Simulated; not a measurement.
**HfO2 monolayer (2H): modes against uniaxial strain along a, the zigzag direction, with the width clamped**

Aim: how do the optical modes of HfO2 monolayer (2H) shift and split under this strain?

Method: DFT PBE, scalar-relativistic, plane waves, PAW; PAW set soft_1.

**1. The starting structure**

The cell holds 3 atoms: 1 Hf and 2 O. Cell: a = 3.240 Å, b = 3.240 Å, c = 28.700 Å, α = 90.0°, β = 90.0°, γ = 120.0°. Vacuum lies along c. The height across the vacuum is the one that the program set for its solve, not the one typed.

**2. A rough relaxation first**

A rough relaxation comes first, because large forces or stress need no tight tolerances yet. The program lengthens the typed cell of 20.0 Å along the normal to 28.7 Å, as its cut-off of the electrostatics needs, and moves no atom.

The input, input.yaml:

```yaml
crystal:
  lattice:
    - [3.24, 0.0, 0.0]
    - [-1.62, 2.80592, 0.0]
    - [0.0, 0.0, 20.0]
  atoms:
    - { symbol: Hf, position: [0.333333, 0.666667, 0.5] }
    - { symbol: O, position: [0.666667, 0.333333, 0.56125] }
    - { symbol: O, position: [0.666667, 0.333333, 0.43875] }
  periodic: [true, true, false]
kpoints:
  mp_grid: { grid: [9, 9, 1] }
hamiltonian:
  xc: pbe
  pseudopotentials: { kind: paw, paw: { folder: soft_1 } }
scf:
  occupations: { method: gaussian, width: 0.1 }
output:
  forces: true
  stress: true
  eigenvalues: true
relax:
  adjacent_minimum: "off"
  f_tol: 0.05
  max_steps: 80
  cell: { stress_2d_tol: 0.02 }
```

Started as:

```sh
$ dft run input.yaml --threads 4 --pin off --max-ram 16384MiB --backend cpu --events-out ev --progress --plain --runs-dir out
```

Numbers of over 12 decimals in the logs are rounded to 6 here.

Log:

```text
[...]
F+E_penalty+E_count = -16860.20771784 eV   max|allowed force component| = 4.056e-4 eV/Å   (the final SCF, on the basis selected at the relaxed cell)
  cell:  # Å, volume = 241.6784 Å³
    - [3.118262, 0, 0]
    - [-1.559131, 2.700494, 0]
    - [0, 0, 28.700000]
  atoms:
    - { symbol: Hf, position: [0.333333, 0.666667, 0.348432] }
    - { symbol: O, position: [0.666667, 0.333333, 0.389033] }
    - { symbol: O, position: [0.666667, 0.333333, 0.307831] }
[key lines of the parts left out:]
SCF converged after 7 iterations
Free energy (F): -16860.207718 eV
Fermi energy:    -7.115079 eV
P = ½ c Tr σ = -0.0065 N/m
```

The job ended after 17 s (4 threads of Arm Neoverse V2, shared host; peak memory 0.54 GiB).

Step by step:

```
step  energy less that of the first step (eV)  largest force component (eV/Å)  volume (Å³)
   1                                   0.0000                          1.7438       260.92
   2                                  -0.2462                          1.4886       244.50
   3                                  -0.3139                          0.3715       238.96
   4                                  -0.3224                          0.0518       242.27
   5                                  -0.3227                          0.0046       241.89
  6*                                  -0.3175                          0.0046       241.89
   7                                  -0.3177                          0.0004       241.68
  8*                                  -0.3176                          0.0004       241.68
```

Relaxation steps marked * repeat the geometry before them on a plane-wave basis chosen anew for their cell, so energy and pressure can jump there.

Forces are held to the 12 operations that the run works with; a distortion that breaks them can't arise in this run.

```
cell as run  before  after  change
      a (Å)   3.240  3.118  -3.8 %
      b (Å)   3.240  3.118  -3.8 %
```

The atoms that moved most (Å, along periodic axes as changes of fractional coordinates times the final cell, across vacuum about the mean position):

```
atom     dx     dy      dz  length
  O2  0.000  0.000  -0.060   0.060
  O3  0.000  0.000   0.060   0.060
```

Final coordinates:

```xyz
3
Lattice="3.1183 0.0000 0.0000 -1.5591 2.7005 0.0000 0.0000 0.0000 28.7000" Properties=species:S:1:pos:R:3
Hf    0.0000    1.8003   10.0000
O     1.5591    0.9002   11.1653
O     1.5591    0.9002    8.8347
```

Numbers from this step:

```yaml
gap_on_the_k_mesh: 2.105 eV
area_per_atom: 2.807 Å²
```

The relaxation ends with a largest force component of 4.1e-4 eV/Å.

**3. Bringing the structure to rest**

The cell and atoms are relaxed, since residual forces and stress would shift the frequencies.

The input, input.yaml:

```yaml
crystal:
  lattice:
    - [3.1182621236, 0.0, 0.0]
    - [-1.5591310618, 2.7004942147, 0.0]
    - [0.0, 0.0, 28.7]
  atoms:
    - { symbol: Hf, position: [0.3333333333, 0.6666666667, 0.3484320557] }
    - { symbol: O, position: [0.6666666667, 0.3333333333, 0.3890334169] }
    - { symbol: O, position: [0.6666666667, 0.3333333333, 0.3078306946] }
  periodic: [true, true, false]
kpoints:
  mp_grid: { grid: [12, 12, 1] }
hamiltonian:
  xc: pbe
  pseudopotentials: { kind: paw, paw: { folder: soft_1 } }
scf:
  occupations: { method: gaussian, width: 0.02 }
output:
  forces: true
  stress: true
  eigenvalues: true
  write_density: true
  write_potential: true
  elf: true
  volumetric_format: npy
relax:
  adjacent_minimum: "off"
  f_tol: 0.005
  max_steps: 80
  cell: { stress_2d_tol: 0.02 }
```

Log:

```text
[...]
Crystal: 3 atoms, lattice volume = 241.678 Å³
Basis set: ecut = 420 eV, 4667 PW (Γ), exchange–correlation on 48×48×384 points (8 copies of the dense FFT grid, shifted against one another)
Bands: 23, of which v1, the nominal top of the filled ones, is band 19 counted from 1 (18 counted from 0)
Symmetry: 12 space group operations
[...]
k-points: 19 of 144 (time reversal used)
[...]
SCF iter   1: F=—  HF=-16864.225399 eV  |F-HF|=—  |Δ(HF+E_count)|=         —  Δρ=7.50e-2  dr2=1.57e1  ethr=3.10e-3  ⟨swp⟩=11.3  Hψ=2937  notcnv=0
[...]
SCF iter  10: F=-16860.207750 eV  HF=-16860.207750 eV  |F-HF|=1.37e-9  |Δ(HF+E_count)|=   1.18e-8  Δρ=1.17e-6  dr2=2.11e-9  ethr=1.79e-10  ⟨swp⟩=10.5  Hψ=3878  notcnv=0
SCF 1 converged in 10 iterations: F = -16860.207750 eV  dr2 = 2.11e-9
[...]
relax step   1: F+E_penalty+E_count = -16860.20775008 eV  Δ(F+E_penalty+E_count) = +0.000e0 eV  max|allowed force component| = 3.822e-4 eV/Å  Δτ_max = 0.0000 Å  P = -0.007 N/m  Ω = 241.678 Å³  fix = [c, alpha, beta]  reactions: c -0.000 N/m  (10 SCF iters, dr2 threshold 1.00e-7 eV, accepted)
[...]
SCF iter   7: F=-16860.207750 eV  HF=-16860.207750 eV  |F-HF|=1.46e-11  |Δ(HF+E_count)|=  3.64e-12  Δρ=6.84e-9  dr2=4.80e-14  ethr=1.00e-12  ⟨swp⟩=7.7  Hψ=2620  notcnv=0
SCF 2 converged in 7 iterations: F = -16860.207750 eV  dr2 = 4.80e-14
relax step   2: F+E_penalty+E_count = -16860.20775008 eV  Δ(F+E_penalty+E_count) = -8.185e-10 eV  max|allowed force component| = 3.984e-4 eV/Å  Δτ_max = 0.0000 Å  P = -0.007 N/m  Ω = 241.678 Å³  fix = [c, alpha, beta]  reactions: c -0.000 N/m  stress off target by 7.23e-3 N/m on what of the cell is left free  SCF on the basis re-selected at this cell (its energy is not comparable with the rows above)  (7 SCF iters)
basis re-selected at this cell: Δ(F+E_penalty+E_count) = -8.185e-10 eV, ΔP = -0.000 N/m vs the last step (what re-selecting the basis moved, of the pressure what is left beyond the Pulay correction that the steps carried, after the strain that the cell walked since its last selection, with what the two solves' SCF thresholds leave and, on support functions, any second-order correction that the steps lacked; it is no  [...]
SCF converged after 7 iterations
Free energy (F): -16860.207750 eV
[...]
Internal energy: -16860.207750 eV  (E = F + TS)
E sigma→0 (E₀):  -16860.207750 eV
Fermi energy:    -7.134852 eV
[...]
--- Forces (eV/Å), atoms counted from 1 ---
  atom   1  Hf     0.00000000    -0.00000000    -0.00000000
  atom   2  O      0.00000000    -0.00000000    -0.00039843
  atom   3  O      0.00000000    -0.00000000     0.00039843
  max |Σ_I F_I| component: 9.78e-16 eV/Å
--- 2D stress c σ (N/m, compression-positive) ---
       -0.007227       0.000000       0.000000
       -0.000000      -0.007227      -0.000000
        0.000000       0.000000       0.000000
  P = ½ c Tr σ = -0.0072 N/m
--- Band table (eV; the first three rows and the last of 19) ---
  k-point 0: bands = [... 15 lower, -11.2414, -9.8723, -9.8723, -8.3539, -4.5598, -2.8514, -2.0601, -2.0601]
  k-point 1: bands = [... 15 lower, -11.1391, -9.9765, -9.9622, -8.2964, -4.4352, -2.9964, -2.0217, -1.7624]
  k-point 2: bands = [... 15 lower, -10.8602, -10.2227, -10.1944, -8.2079, -4.7639, -2.3558, -2.0065, -1.8906]
  k-point 18: bands = [... 15 lower, -10.9306, -10.7476, -9.6122, -8.3903, -6.0432, -3.1789, -0.6056, 0.5030]
--- Relaxed structure (1 steps of the walk, 1 accepted, 1 SCFs on fresh bases) ---
[...]
cell:  # Å, volume = 241.6784 Å³
    - [3.118262, 0.0, 0.0]
    - [-1.559131, 2.700494, 0.0]
    - [0.0, 0.0, 28.7]
  atoms:
    - { symbol: Hf, position: [0.333333, 0.666667, 0.348432] }
    - { symbol: O, position: [0.666667, 0.333333, 0.389033] }
    - { symbol: O, position: [0.666667, 0.333333, 0.307831] }
```

The job ended after 7.6 s (4 threads; peak memory 0.55 GiB).

Little changed from the start: no atom moved by 0.005 Å and no cell edge by 0.1 %.

Numbers from this step:

```yaml
gap_on_the_k_mesh: 2.040 eV
```

ELF in the ac plane at fractional y = 0.333, with atoms of O within 0.2 Å of it. It is the smooth field of the valence electrons, not physical close to the nuclei.

Ten even steps from '0' (0.00) to '9' (0.81), each cell a mean:
```
0000000000000000
0000000000000000
0000000000000000
0000000000000000
0000000000000000
0000000000000000
0000000000000000
0000000000000000
0000000000000000
0000000000000000
0000000000000000
0000000000000000
0000000000000000
1000012456666543
5100137999778998
1234322345555432
4100136999778997
1000013467777653
0000000000000000
0000000000000000
0000000000000000
0000000000000000
0000000000000000
0000000000000000
```
Columns run along a (3.1 Å), rows up along c (28.7 Å). Atoms in or near the plane, at fractional coordinates: O at (0.67, 0.39), O at (0.67, 0.31).

Valence density in the ac plane at fractional y = 0.333, with atoms of O within 0.2 Å of it. It is the smooth field of the valence electrons, not physical close to the nuclei.

Values in e/Å³, 24 rows by 16 columns, each cell a mean:
```
0.0 0.0 0.0 0.0 0.0 0.0 0.0 0.0 0.0 0.0 0.0 0.0 0.0 0.0 0.0 0.0
0.0 0.0 0.0 0.0 0.0 0.0 0.0 0.0 0.0 0.0 0.0 0.0 0.0 0.0 0.0 0.0
0.0 0.0 0.0 0.0 0.0 0.0 0.0 0.0 0.0 0.0 0.0 0.0 0.0 0.0 0.0 0.0
0.0 0.0 0.0 0.0 0.0 0.0 0.0 0.0 0.0 0.0 0.0 0.0 0.0 0.0 0.0 0.0
0.0 0.0 0.0 0.0 0.0 0.0 0.0 0.0 0.0 0.0 0.0 0.0 0.0 0.0 0.0 0.0
0.0 0.0 0.0 0.0 0.0 0.0 0.0 0.0 0.0 0.0 0.0 0.0 0.0 0.0 0.0 0.0
0.0 0.0 0.0 0.0 0.0 0.0 0.0 0.0 0.0 0.0 0.0 0.0 0.0 0.0 0.0 0.0
0.0 0.0 0.0 0.0 0.0 0.0 0.0 0.0 0.0 0.0 0.0 0.0 0.0 0.0 0.0 0.0
0.0 0.0 0.0 0.0 0.0 0.0 0.0 0.0 0.0 0.0 0.0 0.0 0.0 0.0 0.0 0.0
0.0 0.0 0.0 0.0 0.0 0.0 0.0 0.0 0.0 0.0 0.0 0.0 0.0 0.0 0.0 0.0
0.0 0.0 0.0 0.0 0.0 0.0 0.0 0.0 0.0 0.0 0.0 0.0 0.0 0.0 0.0 0.0
0.0 0.0 0.0 0.0 0.0 0.0 0.0 0.0 0.0 0.0 0.0 0.0 0.0 0.0 0.0 0.0
0.0 0.0 0.0 0.0 0.0 0.0 0.0 0.0 0.0 0.0 0.0 0.0 0.0 0.0 0.0 0.0
0.0 0.0 0.0 0.0 0.0 0.0 0.0 0.1 0.1 0.1 0.2 0.2 0.2 0.1 0.1 0.0
0.3 0.2 0.1 0.1 0.1 0.2 0.4 0.8 1.8 3.5 5.2 5.5 4.1 2.3 1.1 0.5
0.4 0.5 0.7 0.7 0.6 0.5 0.4 0.4 0.5 0.7 0.8 0.8 0.7 0.6 0.4 0.4
0.3 0.2 0.1 0.1 0.2 0.2 0.4 0.9 1.9 3.6 5.3 5.5 4.2 2.3 1.1 0.5
0.0 0.0 0.0 0.0 0.0 0.0 0.1 0.1 0.2 0.3 0.3 0.3 0.3 0.2 0.1 0.1
0.0 0.0 0.0 0.0 0.0 0.0 0.0 0.0 0.0 0.0 0.0 0.0 0.0 0.0 0.0 0.0
0.0 0.0 0.0 0.0 0.0 0.0 0.0 0.0 0.0 0.0 0.0 0.0 0.0 0.0 0.0 0.0
0.0 0.0 0.0 0.0 0.0 0.0 0.0 0.0 0.0 0.0 0.0 0.0 0.0 0.0 0.0 0.0
0.0 0.0 0.0 0.0 0.0 0.0 0.0 0.0 0.0 0.0 0.0 0.0 0.0 0.0 0.0 0.0
0.0 0.0 0.0 0.0 0.0 0.0 0.0 0.0 0.0 0.0 0.0 0.0 0.0 0.0 0.0 0.0
0.0 0.0 0.0 0.0 0.0 0.0 0.0 0.0 0.0 0.0 0.0 0.0 0.0 0.0 0.0 0.0
```
Columns run along a (3.1 Å), rows up along c (28.7 Å). Atoms in or near the plane, at fractional coordinates: O at (0.67, 0.39), O at (0.67, 0.31).

Electrostatic potential energy in the ac plane at fractional y = 0.333, with atoms of O within 0.2 Å of it. With pseudopotentials it is smooth inside the atoms' cores, unlike the true potential.

Values in eV, 24 rows by 16 columns, each cell a mean:
```
  0   0   0   0   0   0   0   0   0   0   0   0   0   0   0   0
  0   0   0   0   0   0   0   0   0   0   0   0   0   0   0   0
  0   0   0   0   0   0   0   0   0   0   0   0   0   0   0   0
  0   0   0   0   0   0   0   0   0   0   0   0   0   0   0   0
  0   0   0   0   0   0   0   0   0   0   0   0   0   0   0   0
  0   0   0   0   0   0   0   0   0   0   0   0   0   0   0   0
  0   0   0   0   0   0   0   0   0   0   0   0   0   0   0   0
  0   0   0   0   0   0   0   0   0   0   0   0   0   0   0   0
  0   0   0   0   0   0   0   0   0   0   0   0   0   0   0   0
  0   0   0   0   0   0   0   0   0   0   0   0   0   0   0   0
  0   0   0   0   0   0   0   0   0   0   0   0   0   0   0   0
  0   0   0   0   0   0   0   0   0   0   0   0   0   0   0   0
  0   0   0   0   0   0   0   0   0   0   0   0   0   0   0   0
  0   0  -1  -1  -1   0   0   0   0   0  -1  -1  -1   0   0   0
 -6  -6  -7  -7  -6  -6  -6 -10 -22 -25 -26 -27 -26 -24 -15  -6
-18 -22 -24 -24 -23 -20 -15 -12 -10 -10 -12 -12 -11  -9 -10 -13
 -7  -8  -9  -9  -8  -7  -7 -11 -23 -27 -27 -27 -27 -24 -15  -7
 -1  -1  -1  -1  -1  -1   0  -1  -1  -2  -3  -3  -2  -1  -1   0
  0   0   0   0   0   0   0   0   0   0   0   0   0   0   0   0
  0   0   0   0   0   0   0   0   0   0   0   0   0   0   0   0
  0   0   0   0   0   0   0   0   0   0   0   0   0   0   0   0
  0   0   0   0   0   0   0   0   0   0   0   0   0   0   0   0
  0   0   0   0   0   0   0   0   0   0   0   0   0   0   0   0
  0   0   0   0   0   0   0   0   0   0   0   0   0   0   0   0
```
Columns run along a (3.1 Å; values clipped at the 3rd and 97th percentile), rows up along c (28.7 Å). Atoms in or near the plane, at fractional coordinates: O at (0.67, 0.39), O at (0.67, 0.31).

**4. Tight relaxation**

Phonons need small forces and stress, so the relaxation is finished with tight tolerances on 12×12×1 k points.

Changes to input.yaml since step 3:

```diff
@@ -16,3 +16,3 @@
 scf:
-  occupations: { method: gaussian, width: 0.02 }
+  occupations: { method: fixed }
 output:
@@ -27,4 +27,4 @@
   adjacent_minimum: "off"
-  f_tol: 0.005
-  max_steps: 80
-  cell: { stress_2d_tol: 0.02 }
+  f_tol: 0.001
+  max_steps: 60
+  cell: { stress_2d_tol: 0.002 }
```

Log:

```text
[...]
Crystal: 3 atoms, lattice volume = 241.678 Å³
Basis set: ecut = 420 eV, 4667 PW (Γ), exchange–correlation on 48×48×384 points (8 copies of the dense FFT grid, shifted against one another)
Bands: 23, of which v1, the nominal top of the filled ones, is band 19 counted from 1 (18 counted from 0)
Symmetry: 12 space group operations
[...]
--- Relaxed structure (2 steps of the walk, 2 accepted, 1 SCFs on fresh bases) ---
[...]
cell:  # Å, volume = 241.6602 Å³
    - [3.118145, 0, 0]
    - [-1.559073, 2.700393, 0]
    - [0, 0, 28.7]
  atoms:
    - { symbol: Hf, position: [0.333333, 0.666667, 0.348432] }
    - { symbol: O, position: [0.666667, 0.333333, 0.389035] }
    - { symbol: O, position: [0.666667, 0.333333, 0.307830] }
[key lines of the parts left out:]
SCF converged after 10 iterations
Free energy (F): -16860.207758 eV
Fermi energy:    -8.155328 eV
P = ½ c Tr σ = 0.0016 N/m
```

Run time: 10 s. Hardware: 4 threads; peak memory 0.55 GiB.

Little changed from the start: no atom moved by 0.005 Å and no cell edge by 0.1 %.

Valence density in the ac plane at fractional y = 0.333, with atoms of O within 0.2 Å of it. It is the smooth field of the valence electrons, not physical close to the nuclei.

Ten steps, logarithmic in the rise over the least value, from '_' (0.0 e/Å³) to '@' (5.5 e/Å³), each cell a mean:
```
________________________________
________________________________
________________________________
________________________________
________________________________
________________________________
________________________________
________________________________
________________________________
________________________________
________________________________
________________________________
________________________________
____________....::::----::::....
--::::::::--==++##@@@@@@@@%%**==
==++++++++======++++++++++++====
----::::----==**##@@@@@@@@%%**++
..__________..::::--====----::..
________________________________
________________________________
________________________________
________________________________
________________________________
________________________________
```
Columns run along a (3.1 Å), rows up along c (28.7 Å). Atoms in or near the plane, at fractional coordinates: O at (0.67, 0.39), O at (0.67, 0.31).

ELF in the ac plane at fractional y = 0.333, with atoms of O within 0.2 Å of it. It is the smooth field of the valence electrons, not physical close to the nuclei.

Values, 24 rows by 16 columns, each cell a mean:
```
0.00 0.00 0.00 0.00 0.00 0.00 0.00 0.00 0.00 0.00 0.00 0.00 0.00 0.00 0.00 0.00
0.00 0.00 0.00 0.00 0.00 0.00 0.00 0.00 0.00 0.00 0.00 0.00 0.00 0.00 0.00 0.00
0.00 0.00 0.00 0.00 0.00 0.00 0.00 0.00 0.00 0.00 0.00 0.00 0.00 0.00 0.00 0.00
0.00 0.00 0.00 0.00 0.00 0.00 0.00 0.00 0.00 0.00 0.00 0.00 0.00 0.00 0.00 0.00
0.00 0.00 0.00 0.00 0.00 0.00 0.00 0.00 0.00 0.00 0.00 0.00 0.00 0.00 0.00 0.00
0.00 0.00 0.00 0.00 0.00 0.00 0.00 0.00 0.00 0.00 0.00 0.00 0.00 0.00 0.00 0.00
0.00 0.00 0.00 0.00 0.00 0.00 0.00 0.00 0.00 0.00 0.00 0.00 0.00 0.00 0.00 0.00
0.00 0.00 0.00 0.00 0.00 0.00 0.00 0.00 0.00 0.00 0.00 0.00 0.00 0.00 0.00 0.00
0.00 0.00 0.00 0.00 0.00 0.00 0.00 0.00 0.00 0.00 0.00 0.00 0.00 0.00 0.00 0.00
0.00 0.00 0.00 0.00 0.00 0.00 0.00 0.00 0.00 0.00 0.00 0.00 0.00 0.00 0.00 0.00
0.00 0.00 0.00 0.00 0.00 0.00 0.00 0.00 0.00 0.00 0.00 0.00 0.00 0.00 0.00 0.00
0.00 0.00 0.00 0.00 0.00 0.00 0.00 0.00 0.00 0.00 0.00 0.00 0.00 0.00 0.00 0.00
0.00 0.00 0.00 0.00 0.00 0.00 0.00 0.01 0.02 0.03 0.03 0.03 0.03 0.02 0.01 0.01
0.12 0.04 0.01 0.01 0.02 0.09 0.21 0.33 0.43 0.50 0.53 0.54 0.51 0.46 0.37 0.25
0.41 0.15 0.06 0.05 0.11 0.32 0.59 0.76 0.81 0.76 0.65 0.62 0.73 0.80 0.79 0.66
0.15 0.23 0.32 0.34 0.28 0.19 0.17 0.25 0.36 0.43 0.45 0.45 0.44 0.40 0.29 0.17
0.38 0.15 0.07 0.07 0.12 0.30 0.56 0.74 0.80 0.75 0.64 0.61 0.72 0.80 0.78 0.64
0.16 0.05 0.01 0.01 0.03 0.12 0.26 0.40 0.51 0.58 0.61 0.62 0.59 0.53 0.44 0.31
0.00 0.00 0.00 0.00 0.00 0.00 0.01 0.02 0.03 0.04 0.05 0.05 0.04 0.03 0.02 0.01
0.00 0.00 0.00 0.00 0.00 0.00 0.00 0.00 0.00 0.00 0.00 0.00 0.00 0.00 0.00 0.00
0.00 0.00 0.00 0.00 0.00 0.00 0.00 0.00 0.00 0.00 0.00 0.00 0.00 0.00 0.00 0.00
0.00 0.00 0.00 0.00 0.00 0.00 0.00 0.00 0.00 0.00 0.00 0.00 0.00 0.00 0.00 0.00
0.00 0.00 0.00 0.00 0.00 0.00 0.00 0.00 0.00 0.00 0.00 0.00 0.00 0.00 0.00 0.00
0.00 0.00 0.00 0.00 0.00 0.00 0.00 0.00 0.00 0.00 0.00 0.00 0.00 0.00 0.00 0.00
```
Columns run along a (3.1 Å), rows up along c (28.7 Å). Atoms in or near the plane, at fractional coordinates: O at (0.67, 0.39), O at (0.67, 0.31).

Electrostatic potential energy in the ac plane at fractional y = 0.333, with atoms of O within 0.2 Å of it. With pseudopotentials it is smooth inside the atoms' cores, unlike the true potential.

Ten even steps from '_' (-27 eV) to '@' (0 eV), each cell a mean:
```
@@@@@@@@@@@@@@@@@@@@@@@@@@@@@@@@
@@@@@@@@@@@@@@@@@@@@@@@@@@@@@@@@
@@@@@@@@@@@@@@@@@@@@@@@@@@@@@@@@
@@@@@@@@@@@@@@@@@@@@@@@@@@@@@@@@
@@@@@@@@@@@@@@@@@@@@@@@@@@@@@@@@
@@@@@@@@@@@@@@@@@@@@@@@@@@@@@@@@
@@@@@@@@@@@@@@@@@@@@@@@@@@@@@@@@
@@@@@@@@@@@@@@@@@@@@@@@@@@@@@@@@
@@@@@@@@@@@@@@@@@@@@@@@@@@@@@@@@
@@@@@@@@@@@@@@@@@@@@@@@@@@@@@@@@
@@@@@@@@@@@@@@@@@@@@@@@@@@@@@@@@
@@@@@@@@@@@@@@@@@@@@@@@@@@@@@@@@
@@@@@@@@@@@@@@@@@@@@@@@@@@@@@@@@
@@@@@@@@@@@@@@@@@@@@@@@@@@@@@@@@
##############**..________..==##
--..____..::==++****++++++****==
####******####++..__________==##
@@@@@@@@@@@@@@@@@@@@%%%%@@@@@@@@
@@@@@@@@@@@@@@@@@@@@@@@@@@@@@@@@
@@@@@@@@@@@@@@@@@@@@@@@@@@@@@@@@
@@@@@@@@@@@@@@@@@@@@@@@@@@@@@@@@
@@@@@@@@@@@@@@@@@@@@@@@@@@@@@@@@
@@@@@@@@@@@@@@@@@@@@@@@@@@@@@@@@
@@@@@@@@@@@@@@@@@@@@@@@@@@@@@@@@
```
Columns run along a (3.1 Å; values clipped at the 3rd and 97th percentile), rows up along c (28.7 Å). Atoms in or near the plane, at fractional coordinates: O at (0.67, 0.39), O at (0.67, 0.31).

The largest force component left is 0.79 meV/Å, within the tolerances set.

(Continued in part 2 of 3.)

[Logs are printed without paths, hosts, clocks, repeated set-up lines and the standing remarks that a program may print on its own settings, such as how far it seeks lower states.]

[Hosts, paths, dates, database ids (printed as entryN), source tags and the programs' standing remarks are cut or masked in the printed files.]
